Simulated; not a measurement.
# Band table of Ti₂O

```
CELL_PARAMETERS angstrom
2.32284 0.00000 0.00000
-1.16142 2.01164 0.00000
0.00000 0.00000 3.35009
ATOMIC_POSITIONS crystal
Ti 0.66667 0.33333 0.30833
Ti 0.33333 0.66667 0.69167
O 0.00000 0.00000 0.00000
```

The base volume is that of a database entry, with shape and atoms relaxed on PAW files at held volume, so it needn't be at zero pressure; the structure needn't be the stable phase, at rest or compressed.

Computed with an electronic-structure code; functional PBEsol, scalar-relativistic. Settings: a Γ-centred 14×14×8 k mesh, Fermi–Dirac smearing of 0.05 eV, no spin polarisation. Methods: LAPW: all electrons, basis error target 1 meV/atom.

This run: volume at 0.45 of the series' base cell.

The structure type is held throughout; the real material can change phase at far lower pressure.

Path points, in fractions of the reciprocal vectors: Γ (0.000, 0.000, 0.000), M (0.500, 0.000, 0.000), K (0.333, 0.333, 0.000), A (0.000, 0.000, 0.500), L (0.500, 0.000, 0.500), H (0.333, 0.333, 0.500). Levels in eV from the Fermi level; bands 18 to 27, counted from the lowest band of the run. The gap is zero, the pressure 657.8 GPa.

```
# k(1/Å) point b18 b19 b20 b21 b22 b23 b24 b25 b26 b27
0.000 Γ -23.03 -12.51 -10.46 -10.46 -3.83 -3.05 -3.05 -2.05 -2.05 -1.80
0.260 - -22.79 -12.41 -10.89 -10.55 -4.91 -3.49 -2.89 -1.81 -1.44 -0.41
0.521 - -22.40 -12.26 -11.62 -10.82 -6.11 -4.55 -2.36 -0.96 0.43 1.59
0.781 - -22.32 -12.24 -11.93 -11.23 -7.76 -4.10 -1.29 0.41 2.29 3.18
1.041 - -22.55 -12.43 -11.65 -11.62 -9.28 -2.70 0.23 2.05 3.30 4.13
1.301 - -22.82 -12.58 -11.96 -11.14 -10.32 -1.05 1.79 2.74 3.67 3.96
1.562 M -22.93 -12.62 -12.07 -10.92 -10.71 -0.13 2.11 2.56 4.07 4.61
1.712 - -23.05 -12.51 -12.03 -10.91 -10.44 -0.35 1.83 2.58 4.11 4.30
1.862 - -23.38 -12.23 -11.90 -10.87 -9.71 -0.94 1.11 2.63 3.81 4.24
2.013 - -23.82 -11.88 -11.70 -10.78 -8.64 -1.74 0.16 2.65 3.45 4.31
2.163 - -24.25 -11.60 -11.50 -10.62 -7.35 -2.56 -0.84 2.66 3.26 3.88
2.313 - -24.56 -11.45 -11.37 -10.44 -6.10 -3.12 -1.83 2.73 3.16 3.44
2.463 K -24.67 -11.37 -11.37 -10.37 -5.57 -2.79 -2.79 2.85 3.16 3.16
2.764 - -24.27 -11.71 -11.33 -10.57 -6.25 -4.53 -0.24 2.45 2.92 4.19
3.064 - -23.38 -12.22 -11.69 -10.55 -6.71 -5.90 0.63 2.15 3.06 4.58
3.365 - -22.57 -12.45 -12.08 -10.44 -6.50 -6.44 -0.37 0.29 3.61 4.05
3.666 - -22.34 -12.23 -12.00 -10.57 -6.06 -5.39 -1.56 -1.51 1.74 2.10
3.966 - -22.73 -12.38 -11.02 -10.55 -5.06 -3.79 -2.47 -2.30 -0.77 -0.24
4.267 Γ -23.03 -12.51 -10.46 -10.46 -3.83 -3.05 -3.05 -2.05 -2.05 -1.80
4.423 - -22.92 -12.50 -10.57 -10.57 -4.43 -2.96 -2.96 -2.06 -2.06 -1.15
4.579 - -22.61 -12.49 -10.84 -10.84 -5.43 -3.11 -3.11 -1.64 -1.64 0.00
4.736 - -22.21 -12.46 -11.16 -11.16 -6.37 -3.51 -3.51 -0.68 -0.68 1.17
4.892 - -21.83 -12.45 -11.45 -11.45 -7.11 -3.88 -3.88 0.51 0.51 2.17
5.048 - -21.56 -12.44 -11.64 -11.64 -7.59 -4.13 -4.13 1.67 1.67 2.87
5.204 A -21.46 -12.44 -11.71 -11.71 -7.75 -4.21 -4.21 2.25 2.25 3.11
5.465 - -21.81 -12.22 -11.60 -11.45 -7.43 -4.49 -3.83 1.63 1.82 2.91
5.725 - -22.57 -11.90 -11.29 -10.99 -6.71 -4.82 -2.78 0.73 1.07 2.33
5.985 - -23.26 -11.84 -11.11 -10.90 -6.42 -3.99 -1.47 0.19 0.71 1.77
6.246 - -23.60 -12.30 -11.70 -10.55 -6.25 -2.39 -1.04 -1.04 1.72 3.16
6.506 - -23.62 -13.13 -12.01 -10.32 -5.84 -2.85 -1.18 0.01 3.10 3.46
6.766 L -23.58 -13.50 -12.12 -10.24 -5.51 -3.48 -1.25 1.39 2.14 4.63
6.916 - -23.48 -13.46 -12.08 -10.40 -5.64 -3.27 -0.92 1.16 2.09 4.70
7.067 - -23.23 -13.36 -12.01 -10.81 -5.83 -2.70 -0.33 0.83 1.90 4.72
7.217 - -22.90 -13.21 -11.97 -11.35 -5.78 -1.91 -0.65 1.54 1.60 4.51
7.367 - -22.59 -13.02 -12.03 -11.91 -5.40 -1.30 -1.21 1.49 2.73 4.24
7.518 - -22.37 -12.83 -12.36 -12.11 -4.90 -1.70 -1.11 2.06 3.40 3.84
7.668 H -22.29 -12.64 -12.64 -12.15 -4.67 -1.51 -1.51 2.99 2.99 3.43
7.968 - -22.56 -12.59 -12.24 -12.03 -5.07 -2.64 -0.27 2.08 2.62 3.25
8.269 - -23.04 -12.04 -11.94 -11.46 -5.46 -3.83 -0.01 1.03 1.98 2.85
8.569 - -23.22 -12.00 -11.22 -10.83 -5.58 -5.07 -0.40 0.07 1.94 2.29
8.870 - -22.76 -12.00 -11.02 -10.91 -6.29 -5.25 -2.18 0.42 1.06 2.60
9.171 - -21.91 -12.18 -11.51 -11.41 -7.32 -4.59 -3.69 1.54 1.60 2.90
9.471 A -21.46 -12.44 -11.71 -11.71 -7.75 -4.21 -4.21 2.25 2.25 3.11
```

The run behind this (3 atoms in its input) took 25 s of wall time on one thread of AMD EPYC 9R45 (Zen 5), with a peak memory of 0.76 GiB. Command: `dft run input.yaml --threads 1 --pin off --max-ram 3072MiB --backend cpu --events-out ev --progress --plain --runs-dir out`. The host was shared, and the program was a development build.
